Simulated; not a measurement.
Elements on the sites of an ideal fluorite lattice, at a guessed lattice constant:

```xyz
24
Lattice="-4.5195 4.5195 0.0000 -4.5195 0.0000 4.5195 0.0000 4.5195 4.5195" Properties=species:S:1:pos:R:3 pbc="T T T"
F    -7.9091    5.6494    5.6494
F    -5.6494    3.3896    5.6494
F    -5.6494    5.6494    3.3896
F    -7.9091    7.9091    7.9091
F    -3.3896    3.3896    3.3896
F    -5.6494    5.6494    7.9091
F    -5.6494    7.9091    5.6494
F    -3.3896    5.6494    5.6494
F    -5.6494    3.3896    3.3896
F    -3.3896    1.1299    3.3896
F    -3.3896    3.3896    1.1299
F    -5.6494    5.6494    5.6494
F    -1.1299    1.1299    1.1299
F    -3.3896    3.3896    5.6494
F    -3.3896    5.6494    3.3896
F    -1.1299    3.3896    3.3896
Ca   -2.2597    2.2597    4.5195
Cd    0.0000    0.0000    0.0000
Cd    0.0000    2.2597    2.2597
Cd   -2.2597    4.5195    2.2597
Pb   -2.2597    2.2597    0.0000
Pb   -2.2597    0.0000    2.2597
Pb   -4.5195    2.2597    2.2597
Pb   -4.5195    4.5195    4.5195
```

Cell and atoms were relaxed without symmetry on coarser meshes and computed once more. Computed with DFT r2SCAN, scalar-relativistic, plane waves, PAW.

Cutoff 500 eV; k points 3×3×3 on the computed 24-atom cell (Γ-centred); Gaussian smearing, width 0.02 eV; no spin polarisation.

The relaxation ran on 2×2×2 (shifted) and then 2×2×2 k points with a smearing of 0.1 eV, from sites shaken by 0.02 Å.

Q: What does the relaxation give?

A: A volume of 15.15 Å³/atom and a gap on the mesh of 4.59 eV. It lies 2.72 eV/atom below the elements' standard states (static lattices, no corrections for gases). The atoms leave their sites by 0.11 Å (root mean square) and 0.16 Å at most, and the cell stretches by up to 0.2 % at fixed volume.

```xyz
24
Lattice="-5.6703 5.6704 -0.0002 -5.6586 0.0114 5.6586 0.0019 5.6721 5.6720" Properties=species:S:1:pos:R:3 pbc="T T T"
F    -9.9004    7.1026    7.0970
F    -7.0784    4.2550    7.2380
F    -7.0761    7.2397    4.2335
F   -10.0513    9.9213    9.9162
F    -4.0924    4.2633    4.2403
F    -7.0824    6.9500    9.9154
F    -7.0725    9.9286    6.9474
F    -4.2428    7.0873    7.0953
F    -7.0693    4.2601    4.2488
F    -4.2538    1.4076    4.4027
F    -4.2495    4.4078    1.4091
F    -7.2148    7.0846    7.0908
F    -1.2555    1.4118    1.4099
F    -4.2545    4.1167    7.0851
F    -4.2437    7.0900    4.1139
F    -1.4003    4.2602    4.2618
Ca   -8.4939    8.5080    5.6696
Cd   -5.6696   11.3333    5.6677
Cd  -11.3202    8.5126    8.4955
Cd   -8.4913    5.6819    8.4945
Pb   -8.4885    8.5150   11.3290
Pb   -8.4907    5.6790    2.8335
Pb   -5.6594    8.5097    8.5005
Pb   -5.6553    5.6673    5.6711
```

Spin-orbit coupling is left out, which matters for the bands of heavy elements. An odd mesh misses points on the zone edge, so a gap read on it can be too wide.

Cost: 2 runs of about 22 core-minutes in all (earlier runs that led there not counted), on Arm Neoverse V1 (shared hosts).